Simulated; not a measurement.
Level of theory: DFT PBE, scalar-relativistic, plane waves, PAW. All cells share a 420 eV cutoff and Γ-centred k meshes spaced at most about 0.3 Å⁻¹ (about 0.25 or finer for metals, 2π included). No spin polarisation.

Temperature and zero-point effects are left out.

Two forms of Ge₄P were relaxed alike.

A. Space group R-3m (No. 166), trigonal, a = 3.745 Å, c = 23.857 Å. Ge on its first site has 3 P at 2.60 Å and 3 Ge at 2.84 Å; Ge on its second site is surrounded by 3 Ge at 2.57 Å and 3 Ge at 2.84 Å; P is surrounded by 6 Ge at 2.60 Å.

B. Space group P4/mmm (No. 123), tetragonal, a = 3.547 Å, c = 8.099 Å. Around Ge on its first site lie 5 Ge at 2.81–2.82 Å, 4 P at 2.88 Å and 4 Ge at 3.55 Å; Ge on its second site has 1 P at 2.69 Å and 5 Ge at 2.71–2.82 Å; P has 2 Ge at 2.69 Å, 8 Ge at 2.88 Å and 4 P at 3.55 Å.

Question: Which would you expect to be lower, and how large is the difference?

Answer: A is lower, by 241 meV/atom. A has space group R-3m (No. 166), 19.3 Å³/atom and no gap on its mesh; B has space group P4/mmm (No. 123), 20.4 Å³/atom and no gap. Counting Ge atoms around P (those within 1.25 times the shortest such distance or 1.15 times the sum of covalent radii; the shortest distance is added where it is long for a bond), A has P 6 and B has P 10 from 2.7 Å. A holds Ge–Ge nets (shortest 2.57 Å); in B the shortest Ge–Ge distance is 2.71 Å, near bonding range too. The denser one is the lower, and pressure would at first widen the difference. Even the lower one lies +0.17 eV/atom against the reference forms of the elements (uncorrected), so neither is stable at this level. Both come from invented guesses.

Cells relaxed within their symmetry can be saddle points.
